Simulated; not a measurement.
# V₂S₅: which spin order is lowest?

Method: DFT PBE, scalar-relativistic, plane waves, PAW. All cells share a 420 eV cutoff and Γ-centred k meshes spaced about 0.3 Å⁻¹ or finer (0.25 for metals, 2π included). Collinear spin where magnetic atoms keep a moment.

The cell below was relaxed from parallel moments. Cell and atoms were then relaxed again from each of the other starts listed; signs follow the order of the atoms, and wave vectors are in units of this cell's reciprocal vectors.

```
V S
1.0
     6.37167    0.00000    0.00000
    -3.18584    5.51803    0.00000
     0.00000    0.00000   11.45527
V S
4 10
Direct
  0.50000 0.00000 0.00000
  0.00000 0.50000 0.00000
  0.50000 0.50000 0.00000
  0.00000 0.00000 0.00000
  0.00000 0.00000 0.41671
  0.00000 0.00000 0.58329
  0.66650 0.83325 0.12806
  0.16675 0.83325 0.12806
  0.33350 0.16675 0.87194
  0.83325 0.66650 0.87194
  0.66667 0.33333 0.12817
  0.83325 0.16675 0.87194
  0.33333 0.66667 0.87183
  0.16675 0.33350 0.12806
```

A. parallel moments
B. opposed moments in the cell: ↑ ↑ ↑ ↓ · · · · · · · · · ·
C. no spin polarisation

Question: Which order is lowest, and what are the energies and moments?

Answer: A and B end in one state (opposed moments up to 0.4 μB), which is lowest, 13 meV/atom under the next.

```tsv
start	ends with	ΔE (meV/atom)	largest site moment (μB)	net moment (μB/atom)	V (Å³/atom)	gap on mesh (eV)	group
A	opposed	0	0.39	0.05	28.77	0.00	P-3m1
B	opposed	0	0.39	0.05	28.77	0.00	P-3m1
C	no moments	13	0.00	0.00	24.54	0.00	P-3m1
```

Only these collinear orders were computed (1 further start didn't finish or ended in doubt).

For metals, differences of a few meV/atom aren't resolved. No dispersion correction is applied, so the spacing and binding between layers, chains or molecules are poorly described. No Hubbard U is applied to the 3d shell of V.

Time and hardware: 3 of the runs behind this (PBE cell relaxation; inputs of 14 atoms) needed 5.4 to 22 min of wall time each, on one thread of Intel Xeon Platinum 8259CL (Skylake/Cascade Lake). Launch command: `dft run input.yaml --threads 1 --pin off --max-ram 2560MiB --backend cpu --events-out ev --progress --plain --runs-dir out`. The hosts were shared, so the times are rough. The program was a development build.
